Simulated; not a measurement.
Method: DFT PBE, scalar-relativistic, plane waves, PAW. All cells share a 420 eV cutoff and Γ-centred k meshes spaced at most about 0.3 Å⁻¹ (about 0.25 or finer for metals, 2π included). No spin polarisation.

Each guess is relaxed in cell and atoms at zero pressure, on a coarse mesh first where it starts far from rest and then on a converged one. The steps can't lower the symmetry of the start, but it can rise. Energies are static (0 K, no zero-point motion).

Two unrelaxed guesses for Zr3ZnN2:

A.

```cif
data_structure
_symmetry_space_group_name_H-M 'P-62m'
_symmetry_Int_Tables_number 189
_cell_length_a 5.4655
_cell_length_b 5.4655
_cell_length_c 3.7546
_cell_angle_alpha 90.000
_cell_angle_beta 90.000
_cell_angle_gamma 120.000
_cell_volume 97.13
loop_
_atom_site_label
_atom_site_type_symbol
_atom_site_symmetry_multiplicity
_atom_site_Wyckoff_symbol
_atom_site_fract_x
_atom_site_fract_y
_atom_site_fract_z
_atom_site_occupancy
Zr1 Zr 3 f 0.61893 0.00000 0.00000 1
Zn1 Zn 1 a 0.00000 0.00000 0.00000 1
N1 N 2 d 0.33333 0.66667 0.50000 1
```

B.

```cif
data_structure
_symmetry_space_group_name_H-M 'Cmmm'
_symmetry_Int_Tables_number 65
_cell_length_a 5.0933
_cell_length_b 8.5538
_cell_length_c 3.9516
_cell_angle_alpha 90.000
_cell_angle_beta 90.000
_cell_angle_gamma 90.000
_cell_volume 172.16
loop_
_atom_site_label
_atom_site_type_symbol
_atom_site_symmetry_multiplicity
_atom_site_Wyckoff_symbol
_atom_site_fract_x
_atom_site_fract_y
_atom_site_fract_z
_atom_site_occupancy
Zr1 Zr 4 i 0.50000 0.83891 0.00000 1
Zr2 Zr 2 c 0.50000 0.00000 0.50000 1
Zn1 Zn 2 a 0.00000 0.00000 0.00000 1
N1 N 4 f 0.25000 0.75000 0.50000 1
```

Problem. Do they relax into the same structure? If not, which is lower?

Solution. No. A ends lower, by 234 meV/atom. A: P-62m at 16.2 Å³/atom → P6/mmm at 15.9 Å³/atom; B: Cmmm at 14.3 Å³/atom → Cmmm at 18.1 Å³/atom. Counting N atoms around Zn and Zr (those within 1.25 times the shortest such distance or 1.15 times the sum of covalent radii, 1.27 where that leaves under three; the shortest distance is added where it exceeds 1.18 times the sum of covalent radii; a slash parts the counts of unlike sites), the end of A has Zr 4, Zn 12 from 3.8 Å and the end of B has Zr 4/4 from 3.4 Å, Zn 8 from 3.7 Å. End of A. Conventional cell: a = 5.970 Å, c = 3.094 Å. Around Zr lie 4 N at 2.32 Å, 2 Zn at 2.99 Å and 6 Zr at 2.99–3.09 Å; around Zn lie 6 Zr at 2.99 Å and 2 Zn at 3.09 Å; N has 6 Zr at 2.32 Å. End of B. Conventional cell: a = 5.708 Å, b = 12.327 Å, c = 3.078 Å. Zr on a site of symmetry m2m has 4 N at 2.15 Å, 1 Zn at 2.61 Å and 4 Zr at 3.01–3.08 Å; Zn is surrounded by 2 Zr at 2.61 Å, 2 Zn at 3.08 Å and 4 Zr at 3.24 Å; around N lie 4 Zr at 2.15 Å, 2 N at 2.85 Å, 2 N at 3.08 Å and 2 Zr at 3.40 Å; 1 more site not described.

Ends held by symmetry can be saddle points.
